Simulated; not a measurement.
# Structures of K₃Pd: which is lowest?

Plane-wave DFT with scalar-relativistic PAW potentials, cutoff 420 eV, Γ-centred meshes chosen by cell and gap, Gaussian smearing with energies taken to zero width. Every cell was relaxed (cell and atoms) in a run of its own, within the symmetry of its start. Functional: PBE.

Relaxed structures (starts from databases or built by putting these elements on another compound's sites):
A. P6_3/mmc, 8 atoms in the computed cell, a = 5.988 Å, c = 10.647 Å; sites (symmetry × multiplicity) K -6m2 × 2 + 3m. × 4, Pd -6m2 × 2; start: built
B. Fm-3m, 4 atoms in the computed cell, a = 8.529 Å; sites (symmetry × multiplicity) K -43m × 8 + m-3m × 4, Pd m-3m × 4; start: built
C. Pm-3n, 8 atoms in the computed cell, a = 6.797 Å; sites (symmetry × multiplicity) K -4m.2 × 6, Pd m-3. × 2; start: built

**Question.** Rank them by energy. Could pressure change the order?

**Answer.**
| structure | group | E − E(lowest) (meV/atom) | V (Å³/atom) | gap on mesh (eV) |
| --- | --- | --- | --- | --- |
| A | P6_3/mmc | 0.0 | 41.33 | 0.00 |
| B | Fm-3m | 73 | 38.78 | 0.00 |
| C | Pm-3n | 82 | 39.26 | 0.00 |

A is lowest, 73 meV/atom under B. B is denser by 2.55 Å³/atom, so pressure favours it: ΔE/ΔV, with ΔE in eV and 1 eV/Å³ = 160.2 GPa, gives about 4.6 GPa for equal enthalpy if both cells were rigid, a rough figure since the two compress differently. Other structures may lie lower than all of these, and vibrations aren't counted.

Cost: 3 timed runs behind this (PBE cell relaxation; inputs of 4 to 8 atoms) needed 22 s to 2.5 min of wall time each, on one thread of AMD EPYC 9B45 (Zen 5) or Arm Neoverse V1. Launch command: `dft run input.yaml --threads 1 --pin off --max-ram 2560MiB --backend cpu --events-out ev --progress --plain --runs-dir out`. The hosts were shared, so the times are rough. The program was a development build.
